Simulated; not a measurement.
**Structure optimisation: niobium, omega (AlB2-type)**

Theory: DFT, r2SCAN, plane waves (500 eV) with PAW, scalar-relativistic. (PAW data from PBE, frozen cores regenerated.)

k-point mesh 8×8×11, Fermi-Dirac smearing 0.1 eV, no spin polarisation. Cell and atoms relax.

Starting structure:

```xyz
3
Lattice="4.6659 0.0000 0.0000 -2.3329 4.0408 0.0000 0.0000 0.0000 2.8602" Properties=species:S:1:pos:R:3 pbc="T T T"
Nb    0.0000    0.0000    0.0000
Nb    0.0000    2.6938    1.4301
Nb    2.3329    1.3469    1.4301
```

Problem. The pressure at the start is 4.1 GPa. By how much does the volume change?

Solution. From 17.98 to 18.38 Å³ per atom, 2.3 %. The final cell has a = 4.878 Å, c = 2.676 Å (c/a = 0.548).

Problem. How much energy does the relaxation gain?

Solution. 122.0 meV per atom.

Cost: the r2SCAN relaxation behind this (3 atoms in its input) took 80 s on one thread of Intel Xeon Platinum 8259CL (Skylake/Cascade Lake). The host was shared, and the program was a development build.
